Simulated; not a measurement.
input.yaml

```yaml
crystal:
  lattice:
    - [3.7234956687, 0.0, 0.0]
    - [-1.8617478343, 3.22464184, 0.0]
    - [0.0, 0.0, 12.549198606]
  atoms:
    - { symbol: Nd, position: [0.0, 1.0, 1.0], spin: 3.588 }
    - { symbol: Nd, position: [0.0, 1.0, 0.5], spin: 3.588 }
    - { symbol: Nd, position: [0.3333333333, 0.6666666667, 0.75], spin: -3.601 }
    - { symbol: Nd, position: [0.6666666667, 0.3333333333, 0.25], spin: -3.601 }
hamiltonian:
  xc: pbe
  pseudopotentials:
    kind: paw
    paw:
      Nd: "pseudopotentials/Nd.paw"
basis:
  ecutwfc: 420
  fft_grid_basis: typed
kpoints:
  mp_grid: { grid: [13, 13, 4], shift: [0, 0, 0] }
magnetization:
  spin_polarized: true
scf:
  occupations: { method: fermi_dirac, width: 0.05 }
output:
  stress: true
```

Terminal output

```
band count auto-derived: 59 (N_el = 56.0; filled up to band 28; 43 by the electrons, moments and atoms)
Engine: dft, x86_64-unknown-linux-gnu
Pseudopotentials: kind: paw
Pseudopotential: Nd, paw, valence charge 14, recommended cutoff 420 eV (normal) 
Functional definition: PBE
  parameter kappa = 0.804
  parameter beta = 0.06672455060314922
  exchange = pbe_x(kappa = kappa, mu = beta*pi^2/3)
  correlation = pbe_c(beta = beta)
Crystal: 4 atoms, lattice volume = 150.677 Å³
Basis set: ecut = 420 eV, 2969 PW (Γ)
Bands: 59, of which v1, the nominal top of the filled ones, is band 28 counted from 1 (27 counted from 0)
Symmetry: 24 space group operations
Space group: P63/mmc (ITA 194), of the structure as read, at distance tolerance 5.3e-5 Å
Magnetic group: BNS 194.263 (UNI 1493), of the structure as read, at distance tolerance 5.3e-5 Å
k-points: 63 of 676
Non-local potential: Nd, projectors of the file, l = 0: 3, l = 1: 2, l = 2: 2, l = 3: 3
PAW form: soft (Blöchl's): semilocal exchange-correlation on the pseudo side does not see the compensation charge
PAW one-centre angular grid: Nd, 590 points (default); XC on 64 Gauss nodes
Initial density: superposition of atomic densities (chi_scale 0.1, normalization cell)
Starting moments: Σ|m| = 14.378 μB on 4 of 4 sites
Initial wavefunctions: pseudopotential atomic-orbital guess
Functional: x = pbe(κ = 0.804, μ = 0.2195149727645171), c = pbe(β = 0.06672455060314922)
iter 1 solved again at ethr=8.65e-5 eV; its pass at ethr=3.10e-3 eV (dr2=4.85e-2 eV) is discarded
SCF iter   1: F=—  HF=-29318.608228 eV  |F-HF|=—  |Δ(HF+E_count)|=         —  Δρ=5.04e-2 (↑5.04e-2 ↓5.04e-2)  dr2=4.97e-2  dr2_m=3.48e0  M=-0.047 μB ∫|m|=14.277 μB  β_m=0.30  ethr=8.65e-5  ⟨swp⟩=3.2  Hψ=35110  notcnv=0
Mixer restart at iter 1: flushing history
spin=Collinear: Kerker preconditioning applied to the charge; magnetization (m = ρ↑ − ρ↓) channel mixes plain (no charge-response kernel on spin).
SCF iter   2: F=—  HF=-29319.964569 eV  |F-HF|=—  |Δ(HF+E_count)|=         —  Δρ=3.71e-2 (↑3.69e-2 ↓3.71e-2)  dr2=3.55e-2  dr2_m=1.86e0  M=-0.047 μB ∫|m|=14.449 μB  β_m=0.30  ethr=8.65e-5  ⟨swp⟩=2.0  Hψ=14751  notcnv=0
Mixer restart at iter 2: flushing history
...
SCF iter  16: F=—  HF=-29323.206156 eV  |F-HF|=—  |Δ(HF+E_count)|=   1.69e-4  Δρ=1.95e-4 (↑1.95e-4 ↓4.03e-5)  dr2=2.26e-5  dr2_m=1.49e-5  M=-0.070 μB ∫|m|=15.453 μB  β_m=0.18  ethr=2.56e-8  ⟨swp⟩=2.1  Hψ=11097  notcnv=0  defer=1651
SCF iter  17: F=—  HF=-29323.206350 eV  |F-HF|=—  |Δ(HF+E_count)|=   1.94e-4  Δρ=1.13e-4 (↑1.13e-4 ↓3.74e-5)  dr2=8.94e-6  dr2_m=4.45e-6  M=-0.069 μB ∫|m|=15.449 μB  β_m=0.27  ethr=2.56e-8  ⟨swp⟩=2.2  Hψ=11356  notcnv=0  defer=1656
SCF iter  18: F=—  HF=-29327.681704 eV  |F-HF|=—  |Δ(HF+E_count)|=         —  Δρ=3.15e-2 (↑3.15e-2 ↓2.22e-2)  dr2=2.83e-1  dr2_m=5.12e-1  M=0.008 μB ∫|m|=15.403 μB  β_m=1.00  ethr=1.60e-8  ⟨swp⟩=2.5  Hψ=11608  notcnv=0  defer=1656
Mixer restart at iter 18: flushing history
SCF iter  19: F=—  HF=-29323.198029 eV  |F-HF|=—  |Δ(HF+E_count)|=    4.48e0  Δρ=3.15e-3 (↑3.15e-3 ↓1.93e-3)  dr2=1.27e-2  dr2_m=3.90e-3  M=0.059 μB ∫|m|=15.426 μB  β_m=0.85  ethr=8.93e-5  ⟨swp⟩=4.1  Hψ=16955  notcnv=0  defer=1663
SCF iter  20: F=—  HF=-29323.197431 eV  |F-HF|=—  |Δ(HF+E_count)|=   5.98e-4  Δρ=2.00e-3 (↑2.00e-3 ↓7.70e-4)  dr2=7.08e-3  dr2_m=1.47e-3  M=0.059 μB ∫|m|=15.378 μB  β_m=0.70  ethr=2.27e-5  ⟨swp⟩=3.0  Hψ=15284  notcnv=0  defer=1540
SCF iter  21: F=—  HF=-29323.196190 eV  |F-HF|=—  |Δ(HF+E_count)|=   1.24e-3  Δρ=6.50e-4 (↑6.50e-4 ↓3.63e-4)  dr2=4.03e-4  dr2_m=1.47e-4  M=0.074 μB ∫|m|=15.385 μB  β_m=0.85  ethr=1.26e-5  ⟨swp⟩=2.2  Hψ=13512  notcnv=0  defer=1517
SCF iter  22: F=—  HF=-29323.198089 eV  |F-HF|=—  |Δ(HF+E_count)|=         —  Δρ=4.22e-4 (↑4.22e-4 ↓1.17e-4)  dr2=1.06e-4  dr2_m=7.17e-5  M=0.101 μB ∫|m|=15.369 μB  ethr=7.20e-7  ⟨swp⟩=2.0  Hψ=11142  notcnv=0  defer=1511
Mixer restart at iter 22: flushing history
SCF iter  23: F=—  HF=-29323.206551 eV  |F-HF|=—  |Δ(HF+E_count)|=         —  Δρ=1.50e-4 (↑1.50e-4 ↓3.66e-5)  dr2=1.25e-5  dr2_m=8.54e-6  M=-0.066 μB ∫|m|=15.453 μB  β_m=0.85  ethr=1.60e-8  ⟨swp⟩=3.6  Hψ=15035  notcnv=0  defer=1408
SCF iter  24: F=—  HF=-29323.206610 eV  |F-HF|=—  |Δ(HF+E_count)|=   5.94e-5  Δρ=1.22e-4 (↑1.22e-4 ↓1.80e-5)  dr2=7.50e-6  dr2_m=5.33e-6  M=-0.067 μB ∫|m|=15.451 μB  β_m=0.38  ethr=1.60e-8  ⟨swp⟩=2.0  Hψ=12061  notcnv=0  defer=1397
SCF iter  25: F=—  HF=-29328.773948 eV  |F-HF|=—  |Δ(HF+E_count)|=         —  Δρ=3.40e-2 (↑2.99e-2 ↓3.40e-2)  dr2=4.21e-1  dr2_m=7.08e-1  M=-0.043 μB ∫|m|=15.480 μB  β_m=1.00  ethr=1.34e-8  ⟨swp⟩=2.0  Hψ=10950  notcnv=0  defer=1388
Mixer restart at iter 25: flushing history
SCF iter  26: F=—  HF=-29323.215046 eV  |F-HF|=—  |Δ(HF+E_count)|=    5.56e0  Δρ=3.04e-3 (↑2.84e-3 ↓3.04e-3)  dr2=1.58e-2  dr2_m=5.26e-3  M=-0.058 μB ∫|m|=15.583 μB  β_m=0.92  ethr=8.93e-5  ⟨swp⟩=4.6  Hψ=18072  notcnv=0  defer=1666
SCF iter  27: F=—  HF=-29323.211121 eV  |F-HF|=—  |Δ(HF+E_count)|=   3.93e-3  Δρ=2.78e-3 (↑2.78e-3 ↓2.42e-3)  dr2=1.88e-2  dr2_m=4.56e-3  M=-0.065 μB ∫|m|=15.551 μB  β_m=0.73  ethr=2.83e-5  ⟨swp⟩=3.2  Hψ=15720  notcnv=0  defer=1732
SCF iter  28: F=—  HF=-29323.210014 eV  |F-HF|=—  |Δ(HF+E_count)|=   1.11e-3  Δρ=1.02e-3 (↑1.02e-3 ↓6.00e-4)  dr2=1.56e-3  dr2_m=4.14e-4  M=-0.067 μB ∫|m|=15.574 μB  β_m=0.87  ethr=2.83e-5  ⟨swp⟩=2.3  Hψ=13065  notcnv=0  defer=1736
SCF iter  29: F=—  HF=-29323.215859 eV  |F-HF|=—  |Δ(HF+E_count)|=   5.84e-3  Δρ=6.45e-4 (↑6.45e-4 ↓2.92e-4)  dr2=4.15e-4  dr2_m=1.60e-4  M=-0.077 μB ∫|m|=15.588 μB  β_m=0.93  ethr=2.79e-6  ⟨swp⟩=2.2  Hψ=13126  notcnv=0  defer=1734
SCF iter  30: F=—  HF=-29323.219056 eV  |F-HF|=—  |Δ(HF+E_count)|=   3.20e-3  Δρ=5.31e-4 (↑5.31e-4 ↓1.75e-4)  dr2=1.56e-4  dr2_m=1.08e-4  M=-0.086 μB ∫|m|=15.594 μB  β_m=0.97  ethr=7.40e-7  ⟨swp⟩=3.1  Hψ=14202  notcnv=0  defer=1735
SCF iter  31: F=—  HF=-29323.220919 eV  |F-HF|=—  |Δ(HF+E_count)|=   1.86e-3  Δρ=3.85e-4 (↑3.85e-4 ↓1.87e-4)  dr2=1.35e-4  dr2_m=6.08e-5  M=-0.090 μB ∫|m|=15.588 μB  β_m=0.36  ethr=2.78e-7  ⟨swp⟩=2.1  Hψ=12103  notcnv=0  defer=1715
SCF iter  32: F=—  HF=-29323.222093 eV  |F-HF|=—  |Δ(HF+E_count)|=   1.17e-3  Δρ=2.25e-4 (↑2.25e-4 ↓8.15e-5)  dr2=2.88e-5  dr2_m=1.82e-5  M=-0.091 μB ∫|m|=15.578 μB  β_m=0.80  ethr=2.41e-7  ⟨swp⟩=2.1  Hψ=12284  notcnv=0  defer=1715
SCF iter  33: F=—  HF=-29323.222824 eV  |F-HF|=—  |Δ(HF+E_count)|=   7.31e-4  Δρ=2.41e-4 (↑2.41e-4 ↓6.71e-5)  dr2=3.57e-5  dr2_m=2.15e-5  M=-0.099 μB ∫|m|=15.567 μB  β_m=0.90  ethr=5.15e-8  ⟨swp⟩=3.2  Hψ=14930  notcnv=0  defer=1711
Error: SIGTERM received: cancelled by the caller after 33 completed SCF iterations
```

The calculation hadn't finished when its time ran out.

The f occupation was not exhaustively searched.

The PBE equation of state behind this (4 atoms in its input) was stopped at its time limit after 18 min of wall time on 4 threads (processor not recorded). The program was a development build.
